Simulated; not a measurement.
Run on NiBi: DFT, PBE, all-electron LAPW, non-relativistic. This run: no relativity, cell and atoms relaxed.

The cell comes from a relaxation on PAW files under the same functional, begun from a database entry that needn't be the ground state.

Command: `dft run input.yaml --threads 2 --pin off --max-ram 6144MiB --backend cpu --events-out ev --progress --plain --runs-dir out` It took 2.6 min on 2 threads of Arm Neoverse V2, with other jobs on the host, peak memory 1 GiB.

```yaml
crystal:
  lattice:
    - [4.1843549475, 0.0, 0.0]
    - [-2.0921774737, 3.623757683, 0.0]
    - [0.0, 0.0, 5.2481544632]
  atoms:
    - { symbol: Ni, position: [0.0, 0.0, 0.5] }
    - { symbol: Ni, position: [0.0, 0.0, 0.0] }
    - { symbol: Bi, position: [0.3333333333, 0.6666666667, 0.25] }
    - { symbol: Bi, position: [0.6666666667, 0.3333333333, 0.75] }
kpoints:
  mp_grid: { grid: [10, 10, 7] }
scf:
  occupations: { method: fermi_dirac, width: 0.05 }
hamiltonian:
  xc: pbe
  pseudopotentials:
    kind: all_electron
    lapw: { basis_error: 0.0005 }
    relativity: none
output:
  forces: true
  stress: true
  eigenvalues: true
relax:
  f_tol: 0.005
  max_steps: 20
  cell: {}
```

Output:

```
The last accepted step is kept in <dir> (removed where the run ends without a failure and the disk answers)
LAPW: plane waves up to 9.123 Å⁻¹, error target 5.0e-4 eV per atom; Ni in spheres of 1.273 Å, 18 of its electrons in bands, Dirac shells []; Bi in spheres of 1.344 Å, 47 of its electrons in bands, Dirac shells [] (how accurate: hamiltonian.pseudopotentials.lapw.basis_error, Limitations)
Engine: dft
Pseudopotentials: kind: all_electron
Pseudopotential: Ni, LAPW, valence charge 18, lapw/all_electron/none/Ni, Schrödinger's equation, point nucleus
Pseudopotential: Bi, LAPW, valence charge 47, lapw/all_electron/none/Bi, Schrödinger's equation, point nucleus
Functional definition: PBE
  parameter kappa = 0.804
  parameter beta = 0.06672455060314922
  exchange = pbe_x(kappa = kappa, mu = beta*pi^2/3)
  correlation = pbe_c(beta = beta)
Crystal: 4 atoms, lattice volume = 79.578 Å³
Basis set: ecut = 317.1055546545306 eV, 1011 PW (Γ), exchange–correlation at level 2
Bands: 78, of which v1, the nominal top of the filled ones, is band 65 counted from 1 (64 counted from 0)
Symmetry: 24 space group operations
Space group: P63/mmc (ITA 194), of the structure as read, at distance tolerance 4.3e-5 Å
k-points: 56 of 700
Non-local potential: Ni, projectors of the file, none
Non-local potential: Bi, projectors of the file, none
Initial density: superposition of atomic densities (chi_scale 0.1, normalization cell, long waves kept (reshape's long-wave potential 0.00 eV rms))
Initial wavefunctions: plane waves of lowest kinetic energy (no species holds an atomic orbital)
Functional: x = pbe(κ = 0.804, μ = 0.2195149727645171), c = pbe(β = 0.06672455060314922)
iter 1 solved again at ethr=7.04e-3 eV; its pass at ethr=1.00e-1 eV (dr2=9.15e0 eV) is discarded
SCF iter   1: F=—  HF=-1175954.477676 eV  |F-HF|=—  |Δ(HF+E_count)|=         —  Δρ=6.81e-2  dr2=9.15e0  ethr=7.04e-3  ⟨swp⟩=2.0  Hψ=25325  notcnv=0
preconditioner: auto → LDOS  [metal: Δε(μ)=0.010 eV  Ē_g=19.581 eV  σ=0.050 eV  W_gap=0.05  n_scr=34 (ndim 8)  ℏωp=29.4 eV  f_vac=0.035  D(μ)=1.59/eV (n_scr^D=8)  β→1.0]
SCF iter   2: F=—  HF=-1175961.197820 eV  |F-HF|=—  |Δ(HF+E_count)|=    6.72e0  Δρ=8.78e-2  dr2=1.18e1  ethr=7.04e-3  ⟨swp⟩=3.0  Hψ=12799  notcnv=0  recentre
SCF iter   3: F=—  HF=-1175951.406819 eV  |F-HF|=—  |Δ(HF+E_count)|=    9.79e0  Δρ=3.94e-2  dr2=2.95e0  ethr=7.04e-3  ⟨swp⟩=2.7  Hψ=11714  notcnv=0
iter 4 solved again at ethr=1.26e-5 eV; its pass at ethr=2.27e-3 eV (dr2=1.63e-2 eV) is discarded
SCF iter   4: F=—  HF=-1175950.098640 eV  |F-HF|=—  |Δ(HF+E_count)|=    1.31e0  Δρ=3.93e-3  dr2=1.64e-2  ethr=1.26e-5  ⟨swp⟩=2.0  Hψ=21704  notcnv=0
SCF iter   5: F=—  HF=-1175950.085190 eV  |F-HF|=—  |Δ(HF+E_count)|=         —  Δρ=1.18e-3  dr2=1.50e-3  ethr=1.26e-5  ⟨swp⟩=2.0  Hψ=12393  notcnv=0
the basis was enlarged: its passes take 580.6 KiB over the memory plan, 2 of 2 planned eigensolver slots
SCF iter   6: F=—  HF=-1175950.084687 eV  |F-HF|=—  |Δ(HF+E_count)|=   5.03e-4  Δρ=4.94e-4  dr2=4.28e-4  ethr=1.15e-6  ⟨swp⟩=2.0  Hψ=12393  notcnv=0
SCF iter   7: F=—  HF=-1175950.084504 eV  |F-HF|=—  |Δ(HF+E_count)|=   1.83e-4  Δρ=1.42e-4  dr2=3.17e-5  ethr=3.29e-7  ⟨swp⟩=2.0  Hψ=12392  notcnv=0
SCF iter   8: F=—  HF=-1175950.084495 eV  |F-HF|=—  |Δ(HF+E_count)|=   8.56e-6  Δρ=2.25e-5  dr2=2.82e-7  ethr=2.44e-8  ⟨swp⟩=2.0  Hψ=12392  notcnv=0
SCF iter   9: F=-1175950.084496 eV  HF=-1175950.084496 eV  |F-HF|=1.16e-9  |Δ(HF+E_count)|=   1.71e-7  Δρ=4.45e-6  dr2=1.18e-8  ethr=2.17e-10  ⟨swp⟩=3.0  Hψ=12629  notcnv=0
SCF 1 converged in 9 iterations: F = -1175950.084496 eV  dr2 = 1.18e-8
relax step   1: F+E_penalty+E_count = -1175950.08449557 eV  Δ(F+E_penalty+E_count) = +0.000e0 eV  max|allowed force component| = 3.701e-17 eV/Å  Δτ_max = 0.0000 Å  P = -1.218 GPa  Ω = 79.578 Å³  (9 SCF iters, accepted)
Crystal: 4 atoms, lattice volume = 77.563 Å³
Basis set: ecut = 322.57340498157066 eV, 1011 PW (Γ), exchange–correlation at level 2
Initial density: handed on by an earlier stage of this run
Initial wavefunctions: those handed on with the density
iter 1 solved again at ethr=4.36e-7 eV; its pass at ethr=1.00e-1 eV (dr2=5.67e-4 eV) is discarded
SCF iter   1: F=—  HF=-1175950.091212 eV  |F-HF|=—  |Δ(HF+E_count)|=         —  Δρ=8.22e-4  dr2=6.17e-4  ethr=4.36e-7  ⟨swp⟩=4.3  Hψ=25136  notcnv=0
preconditioner: auto → LDOS  [metal: Δε(μ)=0.049 eV  Ē_g=19.495 eV  σ=0.050 eV  W_gap=0.24  n_scr=34 (ndim 8)  ℏωp=29.8 eV  f_vac=0.062  D(μ)=1.76/eV (n_scr^D=8)  β→1.0]
[... lines left out ...]
SCF converged after 3 iterations
Free energy (F): -1175950.095863 eV
Harris-Foulkes:  -1175950.095863 eV  (|F-HF|=1.63e-9)
Internal energy: -1175950.080851 eV  (E = F + TS)
E sigma→0 (E₀):  -1175950.088357 eV
Entropy (-TS):   -0.015012 eV (-3.753 meV/atom)
Fermi energy:    18.644762 eV
--- Per-component energies (eV) ---
  E_band       = -14276.049590
  E_kinetic    = 1175633.592636
  E_xc         = -23570.072644
  E_electrostatic = -2328013.600843  (all electrons and nuclei)
  E_smearing   = -0.015012  (= −TS)
  E_closure    = 0.000000  (closes the sum)
  E_atoms      = -1175926.348102  (free atoms, spherical and without spin; not in F)
  Σ components = -1175950.095863   (vs F -1175950.095863, Δ=0.00e0)
  Basis errors (estimates in eV, not in F): energy 1.8e-4 per atom: plane waves 1.6e-4 (8.9e-5 summed), levels above the bands 6.5e-88, relativity 0.0e0, radial functions 2.0e-5, core shells 2.9e-8; eigenvalues (radial functions only) 3.0e-7; not estimated: angular momenta, meshes, grids; target (lapw.basis_error) 5.0e-4; muffin-tin radii Ni 1.268 Å, Bi 1.339 Å
--- Forces (eV/Å), atoms counted from 1 ---
  atom   1  Ni    -0.00000000    -0.00000000     0.00000000
  atom   2  Ni    -0.00000000    -0.00000000    -0.00000000
  atom   3  Bi     0.00000000    -0.00000000     0.00000000
  atom   4  Bi    -0.00000000     0.00000000     0.00000000
  max |Σ_I F_I| component: 6.94e-18 eV/Å
--- Stress (GPa, compression-positive) ---
       -0.003318      -0.000000       0.000000
        0.000000      -0.003318       0.000000
        0.000000       0.000000      -0.001299
  P = ⅓ Tr σ = -0.0026 GPa (-0.026 kbar)
--- Band table (eV; the first three rows and the last of 56) ---
  k-point 0: bands = ["-414.9180", "-414.9180", "-414.9129", "-414.9129", "-414.9129", "-414.9129", "-414.8970", "-414.8970", "-414.8970", "-414.8970", "-150.4229", "-150.4229", "-150.4205", "-150.4205", "-150.4205", "-150.4205", "-150.4131", "-150.4131", "-150.4131", "-150.4131", "-150.4007", "-150.4007", "-150.4007", "-150.4007", "-102.6410", "-102.6408", "-81.2236", "-81.2179", "-66.7607", "-66.7590", "-66.7191", "-66.7191", "-66.7185", "-66.7185", "-43.9952", "-43.9952", "-43.9895", "-43.9895", "-43.9441", "-43.8822", "-8.1580", "-8.1580", "-8.1337", "-8.1059", "-8.0866", "-8.0866", "-8.0854", "-8.0854", "-8.0700", "-8.0700", "6.9962", "11.8397", "12.8288", "15.0365", "15.0365", "15.7652", "16.2502", "16.2502", "16.6533", "16.6533", "17.3181", "17.3181", "18.4686", "19.2244", "19.2244", "20.7814", "20.7814", "21.8719", "22.8142", "23.5034", "24.7362", "24.7362", "25.4212", "25.4212", "26.3708", "27.6534", "27.6534", "28.4347"]
  k-point 1: bands = ["-414.9180", "-414.9180", "-414.9129", "-414.9129", "-414.9129", "-414.9129", "-414.8970", "-414.8970", "-414.8970", "-414.8970", "-150.4229", "-150.4229", "-150.4205", "-150.4205", "-150.4205", "-150.4205", "-150.4131", "-150.4131", "-150.4131", "-150.4131", "-150.4007", "-150.4007", "-150.4007", "-150.4007", "-102.6410", "-102.6408", "-81.2233", "-81.2182", "-66.7606", "-66.7590", "-66.7191", "-66.7191", "-66.7185", "-66.7185", "-43.9949", "-43.9949", "-43.9898", "-43.9898", "-43.9411", "-43.8852", "-8.1564", "-8.1564", "-8.1321", "-8.1071", "-8.0948", "-8.0948", "-8.0838", "-8.0838", "-8.0650", "-8.0650", "7.1086", "10.9006", "13.8645", "15.1008", "15.1008", "15.8255", "16.2894", "16.2894", "16.5576", "16.5576", "17.2076", "17.2076", "18.4300", "19.4146", "19.4146", "20.7786", "20.7786", "22.0250", "22.3851", "23.5610", "24.4500", "24.4500", "25.0352", "25.0352", "25.9550", "27.9318", "28.1724", "28.1724"]
  k-point 2: bands = ["-414.9180", "-414.9180", "-414.9129", "-414.9129", "-414.9129", "-414.9129", "-414.8970", "-414.8970", "-414.8970", "-414.8970", "-150.4229", "-150.4229", "-150.4205", "-150.4205", "-150.4205", "-150.4205", "-150.4131", "-150.4131", "-150.4131", "-150.4131", "-150.4007", "-150.4007", "-150.4007", "-150.4007", "-102.6410", "-102.6409", "-81.2225", "-81.2190", "-66.7604", "-66.7593", "-66.7190", "-66.7190", "-66.7186", "-66.7186", "-43.9941", "-43.9941", "-43.9906", "-43.9906", "-43.9325", "-43.8939", "-8.1510", "-8.1510", "-8.1279", "-8.1110", "-8.1110", "-8.1105", "-8.0768", "-8.0768", "-8.0612", "-8.0612", "7.4453", "9.7556", "15.1886", "15.2870", "15.2870", "15.9825", "16.2888", "16.2888", "16.4014", "16.4014", "16.9927", "16.9927", "18.4439", "19.8427", "19.8427", "20.7461", "20.7461", "21.3612", "22.4746", "23.7007", "23.9788", "23.9788", "24.3519", "24.3519", "25.2428", "26.1521", "29.3316", "29.3316"]
  k-point 55: bands = ["-414.9180", "-414.9180", "-414.9129", "-414.9129", "-414.9129", "-414.9129", "-414.8970", "-414.8970", "-414.8970", "-414.8970", "-150.4229", "-150.4229", "-150.4205", "-150.4205", "-150.4205", "-150.4205", "-150.4131", "-150.4131", "-150.4131", "-150.4131", "-150.4007", "-150.4007", "-150.4007", "-150.4007", "-102.6409", "-102.6409", "-81.2214", "-81.2201", "-66.7599", "-66.7598", "-66.7190", "-66.7189", "-66.7189", "-66.7188", "-43.9931", "-43.9931", "-43.9919", "-43.9918", "-43.9200", "-43.9063", "-8.1444", "-8.1436", "-8.1350", "-8.1075", "-8.0877", "-8.0847", "-8.0757", "-8.0753", "-8.0712", "-8.0679", "10.3671", "10.5599", "13.3111", "13.3295", "13.8663", "14.4865", "16.1016", "16.1318", "16.5583", "16.7135", "16.7155", "16.8165", "17.1884", "17.2277", "17.3757", "17.5019", "22.3167", "22.7806", "25.0940", "25.4316", "25.9194", "25.9938", "26.1790", "26.9826", "27.0287", "27.6041", "28.0136", "28.6290"]
--- Relaxed structure (4 steps of the walk, 4 accepted, 1 SCFs on fresh bases) ---
  F+E_penalty+E_count = -1175950.09586344 eV   max|allowed force component| = 3.527e-17 eV/Å   (the final SCF, on the basis selected at the relaxed cell)
  cell:  # Å, volume = 78.6790 Å³
    - [4.13910210858896, -2.8555285995467718e-11, 0.0]
    - [-2.0695510542697506, 3.5845675749100545, 0.0]
    - [0.0, 0.0, 5.302931877372948]
  atoms:
    - { symbol: Ni, position: [-3.7215565443072714e-35, -2.4511431384154778e-34, 0.5] }
    - { symbol: Ni, position: [-7.15270316595909e-35, 1.6954547400029572e-34, 6.116213353004487e-36] }
    - { symbol: Bi, position: [0.3333333333333333, 0.6666666666666667, 0.25] }
    - { symbol: Bi, position: [0.6666666666666669, 0.33333333333333326, 0.7500000000000001] }
```

Spin polarisation is left out, though a magnetic state may lie lower.
